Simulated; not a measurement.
The calculation used DFT PBE, scalar-relativistic, plane waves, PAW. All cells share a 420 eV cutoff and Γ-centred k meshes spaced about 0.3 Å⁻¹ or finer (0.25 for metals, 2π included). No spin polarisation in the final relaxations.

All energies are static (0 K, no zero-point motion). All come from trial cells, and lower structures may exist.

Task: Order these relaxed structures of Ge2RuW4 by energy, lowest first, with the energy over the lowest of them.
A.

```cif
data_structure
_symmetry_space_group_name_H-M 'R-3m:H'
_symmetry_Int_Tables_number 166
_cell_length_a 4.3943
_cell_length_b 4.3943
_cell_length_c 19.2936
_cell_angle_alpha 90.000
_cell_angle_beta 90.000
_cell_angle_gamma 120.000
_cell_volume 322.65
loop_
_atom_site_label
_atom_site_type_symbol
_atom_site_symmetry_multiplicity
_atom_site_Wyckoff_symbol
_atom_site_fract_x
_atom_site_fract_y
_atom_site_fract_z
_atom_site_occupancy
Ge1 Ge 6 c 0.33333 0.66667 0.95219 1
Ru1 Ru 3 a 0.00000 0.00000 0.00000 1
W1 W 6 c 0.66667 0.33333 0.90259 1
W2 W 6 c 0.33333 0.66667 0.80972 1
```

B.

```cif
data_structure
_symmetry_space_group_name_H-M 'Cmmm'
_symmetry_Int_Tables_number 65
_cell_length_a 5.0472
_cell_length_b 8.2963
_cell_length_c 5.1158
_cell_angle_alpha 90.000
_cell_angle_beta 90.000
_cell_angle_gamma 90.000
_cell_volume 214.21
loop_
_atom_site_label
_atom_site_type_symbol
_atom_site_symmetry_multiplicity
_atom_site_Wyckoff_symbol
_atom_site_fract_x
_atom_site_fract_y
_atom_site_fract_z
_atom_site_occupancy
Ge1 Ge 4 e 0.25000 0.75000 0.00000 1
Ru1 Ru 2 b 0.50000 0.00000 0.00000 1
W1 W 4 k 0.00000 0.00000 0.73975 1
W2 W 4 j 0.50000 0.16700 0.50000 1
```

C.

```cif
data_structure
_symmetry_space_group_name_H-M 'P-4m2'
_symmetry_Int_Tables_number 115
_cell_length_a 4.3126
_cell_length_b 4.3126
_cell_length_c 6.2585
_cell_angle_alpha 90.000
_cell_angle_beta 90.000
_cell_angle_gamma 90.000
_cell_volume 116.40
loop_
_atom_site_label
_atom_site_type_symbol
_atom_site_symmetry_multiplicity
_atom_site_Wyckoff_symbol
_atom_site_fract_x
_atom_site_fract_y
_atom_site_fract_z
_atom_site_occupancy
Ge1 Ge 2 g 0.50000 0.00000 0.71388 1
Ru1 Ru 1 c 0.50000 0.50000 0.50000 1
W1 W 2 g 0.50000 0.00000 0.25227 1
W2 W 1 b 0.50000 0.50000 0.00000 1
W3 W 1 a 0.00000 0.00000 0.00000 1
```

Result: A (0 meV/atom), B (121 meV/atom), C (132 meV/atom). Forms: A R-3m; B Cmmm; C P-4m2. Counting Ru or W atoms around Ge (for each partner element, those within 1.25 times its shortest distance or 1.15 times the sum of covalent radii, where it is the nearest in units of that sum or under 1.3): A has Ge 11; B has Ge 10; C has Ge 12. B holds Ge–Ge chains (shortest 2.52 Å) (bonds between like non-metal atoms; other contacts aren't counted). Even the lowest lies +0.12 eV/atom against the elements.

The k mesh leaves some 4 meV/atom of noise in the energy of each metallic cell. Spin–orbit coupling, which can matter for W, is left out. The R-3m cell has imaginary phonons, to 23i cm⁻¹ on its k mesh, which in a cell without a gap can be an artefact. Without a clear test, and held by symmetry: Cmmm and P-4m2.

Some types were kept out of the candidates beforehand, so the set may lack a known form.

Timing: 6 of the runs behind this (PBE cell relaxation; inputs of 7 atoms) took 31 s to 4.3 min of wall time each (median 2.2 min), on one thread of Intel Xeon at 2.7 GHz. Launch command: `dft run input.yaml --threads 1 --pin off --max-ram 2560MiB --backend cpu --events-out ev --progress --plain --runs-dir out`. The hosts were shared, so the times are rough. The program was a development build.
